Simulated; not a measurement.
Computed with DFT PBE, scalar-relativistic, plane waves, PAW. All cells share a 420 eV cutoff and Γ-centred k meshes spaced at most about 0.3 Å⁻¹ (2π included). No spin polarisation.

These are static total energies at zero pressure.

Compare these two cells of BeCd3Te4, each relaxed at this level.

A.

```
CELL_PARAMETERS angstrom
-3.18931 3.18931 6.34009
3.18931 -3.18931 6.34009
3.18931 3.18931 -6.34009
ATOMIC_POSITIONS crystal
Be 0.00000 0.00000 0.00000
Cd 0.25000 0.75000 0.50000
Cd 0.75000 0.25000 0.50000
Cd 0.50000 0.50000 0.00000
Te 0.66266 0.66266 0.55313
Te 0.33734 0.89048 0.00000
Te 0.89048 0.33734 0.00000
Te 0.10952 0.10952 0.44687
```

B.

```
CELL_PARAMETERS angstrom
8.97812 0.00000 0.00000
0.00000 7.77112 0.00000
0.00000 0.00000 7.39420
ATOMIC_POSITIONS crystal
Be 0.50000 0.17138 0.49716
Be 0.00000 0.82862 0.99716
Cd 0.75214 0.32922 0.00144
Cd 0.24786 0.32922 0.00144
Cd 0.00000 0.15356 0.49861
Cd 0.25214 0.67078 0.50144
Cd 0.74786 0.67078 0.50144
Cd 0.50000 0.84644 0.99860
Te 0.00000 0.12729 0.88548
Te 0.50000 0.17722 0.83153
Te 0.27339 0.31965 0.38717
Te 0.72661 0.31965 0.38717
Te 0.50000 0.87271 0.38548
Te 0.00000 0.82278 0.33153
Te 0.77339 0.68035 0.88717
Te 0.22661 0.68035 0.88717
```

Question: Which is lower in energy, and by how much?

Answer: They are level within the accuracy (under 1 meV/atom apart). A has Be and Cd ordered on zinc blende sites, space group I-42m (No. 121), 32.2 Å³/atom and a gap of 1.07 eV on its mesh; B has Be and Cd ordered on wurtzite sites, space group Pmn2_1 (No. 31), 32.2 Å³/atom and a gap of 1.08 eV. Counting Te atoms around Be and Cd (those within 1.25 times the shortest such distance or 1.15 times the sum of covalent radii), A and B both have Be 4, Cd 4. Both come from invented guesses.

These runs have no spin–orbit coupling, which can matter for Te. Kohn–Sham gaps at this level usually fall short of measured ones. The missing spin–orbit coupling can work the other way here. Cells relaxed within their symmetry can be saddle points.
